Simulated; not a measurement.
**CdI2: a single-point run**

Aim: a sound single-point run of CdI2. The structure is shown as the input types it.

Computed with an electronic-structure code (density functional or hybrid calculation with the settings of its input, plane waves (as first typed), unless a step's input says otherwise).

3 further runs of the same task are left out: 1 for a known fault of the program, 2 that didn't finish.

### 1 The system as given

The structure is trigonal, space group P-3m1 (No. 164). Conventional cell: a = 4.247 Å, b = 4.247 Å, c = 6.895 Å, α = 90.00°, β = 90.00°, γ = 120.00°. Around Cd (site symmetry -3m) lie 6 I at 2.99 Å. I (site symmetry 3m) has 3 Cd at 2.99 Å as nearest neighbours.

As a file:

```cif
data_structure
_symmetry_space_group_name_H-M 'P 1'
_symmetry_Int_Tables_number 1
_cell_length_a 4.2470
_cell_length_b 4.2470
_cell_length_c 6.8950
_cell_angle_alpha 90.000
_cell_angle_beta 90.000
_cell_angle_gamma 120.000
_cell_volume 107.70
loop_
_atom_site_label
_atom_site_type_symbol
_atom_site_fract_x
_atom_site_fract_y
_atom_site_fract_z
_atom_site_occupancy
Cd1 Cd 0.00000 0.00000 0.00000 1
I1 I 0.33333 0.66667 0.24939 1
I2 I 0.66667 0.33333 0.75061 1
```

### 2 Input and run

Input file input.yaml:

```yaml
crystal:
  lattice:
    - [4.2470087538, 0.0, 0.0]
    - [-2.1235043769, 3.6780174709, 0.0]
    - [0.0, 0.0, 6.8950250881]
  atoms:
    - { symbol: Cd, position: [0.0, 0.0, 0.0] }
    - { symbol: I, position: [0.3333333333, 0.6666666667, 0.2493934742] }
    - { symbol: I, position: [0.6666666667, 0.3333333333, 0.7506065258] }
kpoints:
  mp_grid: { grid: [6, 6, 4] }
hamiltonian:
  xc: pbe
scf:
  occupations: { method: fixed }
  n_extra_bands: 4
  max_iter: 89
output:
  forces: true
  stress: true
  eigenvalues: true
basis:
  ecutrho_ratio: 2
```

Run with:

```console
$ dft run input.yaml --threads 4 --pin off --max-ram 3686MiB --backend cpu --events-out ev --progress --plain --runs-dir out
```

**Question.** How will this run end, and is anything wrong with its input?

The run converged and reported no error, with warnings (cutoff below recommended). Its log warns: «basis.ecutrho_ratio = 2 (ecutrho = 840 eV) is below the records' recommended 1680 eV»

The suspect setting: basis.ecutrho_ratio is 2. The density grid can't hold the products of the orbitals.

To check: delete basis.ecutrho_ratio (the default then holds).

Of two timed runs behind this (inputs of 3 atoms), the shorter took 2.8 s of wall time and the longer 3.7 s, on 4 threads (processor not recorded). For example: PBE single point, 2.8 s. The program was a development build.
